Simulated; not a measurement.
## ScF3: how much do the potentials matter?

ScF3 in the ReO3 structure, in a typed cell, not relaxed.

```yaml
# lattice in Å, fractional positions
crystal:
  lattice:
    - [4.07000, 0.00000, 0.00000]
    - [0.00000, 4.07000, 0.00000]
    - [0.00000, 0.00000, 4.07000]
  atoms:
    - { symbol: Sc, position: [0.00000, 0.00000, 0.00000] }
    - { symbol: F, position: [0.50000, 0.00000, 0.00000] }
    - { symbol: F, position: [0.00000, 0.50000, 0.00000] }
    - { symbol: F, position: [0.00000, 0.00000, 0.50000] }
```

Method (development build): PBE; k mesh 4×4×4; fixed occupations; no spin. Phonons (linear response) are harmonic and in cm⁻¹; i marks an unstable mode. Zone-centre lists hold the optical modes without the non-analytic term.

Caveats: coarse k mesh.

The reference is the run on all-electron PAW datasets (no frozen core) at 470 eV and 16.85 Å³ an atom: top Γ mode (cm⁻¹) 415; lowest Γ mode (cm⁻¹) 134; lowest mode at q = [0.5, 0.5, 0.5] (cm⁻¹) 39; top mode at q = [0.5, 0.5, 0.5] (cm⁻¹) 611; mean ε∞ 2.23; mean Born charge of Sc (e) 3.98.

Task: The same calculation was made on the program generated PAW, the program hand-made PAW, JTH PAW, PseudoDojo norm-conserving, GBRV ultrasoft, norm-conserving. How far do the results move?

Result: 
```
                potentials  cutoff (eV)  top Γ mode (cm⁻¹)  lowest Γ mode (cm⁻¹)  lowest mode at q = [0.5, 0.5, 0.5] (cm⁻¹)  top mode at q = [0.5, 0.5, 0.5] (cm⁻¹)  mean ε∞  mean Born charge of Sc (e)
     unnamed generated PAW          420                416                   134                                         39                                     612     2.22                        3.98
     unnamed hand-made PAW         1050                415                   134                                         39                                     611     2.23                        3.98
                   JTH PAW         1500                427                   133                                         37                                     617     2.23                        3.99
PseudoDojo norm-conserving         1143                413                   135                                         43                                     610     2.21                        3.98
            GBRV ultrasoft          544                416                   135                                         43                                     610     2.22                        3.98
    norm-conserving         1320                417                   134                                         39                                     612     2.22                        3.98
```

The largest move among the frequencies in the table is 11.5 cm⁻¹, in the top Γ mode on JTH PAW.
